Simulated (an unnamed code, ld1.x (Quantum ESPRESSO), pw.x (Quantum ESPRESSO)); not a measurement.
# calcium: does the TM potential hold in the solid?

ld1.x (Quantum ESPRESSO) 7.5 input, shortened:

```
&input
   title='Ca', zed=20., rel=1, dft='PBESOL', iswitch=3,
   config='[Ar] 3d0 4s0.5 4p0'
 /
 &inputp
   pseudotype=2, tm=.true., lloc=0,
   nlcc=.true., new_core_ps=.true.
 /
3
4P  2  1   0.00   0.00  3.85  3.85  0.0
3D  3  2   0.00   0.00  4.20  4.20  0.0
4S  1  0   0.50   0.00  2.70  2.70  0.0
 &test
   configts(1)='3d0 4s0.5 4p0'
 /
```

Atomic tests: cutoffs needed: 6 Ry and 8 Ry (the cutoffs (Ry, on a coarse ladder) from which the occupation-weighted sum of valence levels, in a spherical-Bessel basis at the reference potential, stays within 10 and 1 mRy of its value at 400 Ry) The cutoffs count occupied waves only; the empty 3d level needs 15 Ry at the loose tolerance.; ghost test: no extra level below or beside the all-electron valence levels (p, d, s, f tested) (spherical-Bessel basis up to 400 Ry, 20 bohr box); configuration tests: 1 of 7 tests not solved or not reliable.

Crystal test: diamond Ca in pw.x 7.5, no spin, 8³ k-points, Fermi–Dirac smearing 0.01 Ry, cutoffs 50/200 Ry. The reference is all-electron LAPW (unnamed code) with the same functional, mesh and smearing; V0 and B0 come from Birch–Murnaghan fits to the pressures at five volumes. Errors are pseudo minus all-electron; Δ is the rms difference of the E(V) curves that follow from these fits, minima aligned, over ±6 % about the mean V0. Mesh and smearing are coarse, so the numbers serve the comparison and aren't converged zero-temperature values; the lattice is a test structure that the element need not adopt.

| V (Å³/atom) | P all-electron (GPa) | P pseudo (GPa) |
| --- | --- | --- |
| 70.822 | 0.24 | 0.22 |
| 72.685 | 0.11 | 0.09 |
| 74.549 | -0.01 | -0.03 |
| 76.413 | -0.11 | -0.14 |
| 78.276 | -0.21 | -0.24 |

All-electron: a0 = 8.414 Å (V0 = 74.45 Å³/atom), B0 = 4.5 GPa.

Pseudopotential: mean pressure error (GPa): -0.02; a0 (Å): 8.398; a0 error (%): -0.18; B0 error (%): +3.0; Δ (meV/atom): 0.4. The largest radius (4.20 bohr) exceeds half the bond length (3.44 bohr), so the spheres overlap, which is one possible source of error among others. Atomic configuration tests: 1 of 7 tests not solved or not reliable.

At the middle volume, how do free energy and pressure move when the wave cutoff is lowered (ecutrho kept at four times it)?

```tsv
cutoff (Ry)	shift of F (meV/atom)	shift of P (GPa)
22	+0.8	-0.00
30	+0.3	-0.00
40	+0.0	+0.00
```

The run at the middle volume (29 k-points, 14 iterations) took about 49 s on one core of a shared host (Neoverse-V1, 32 threads, 247 GiB, load 17).
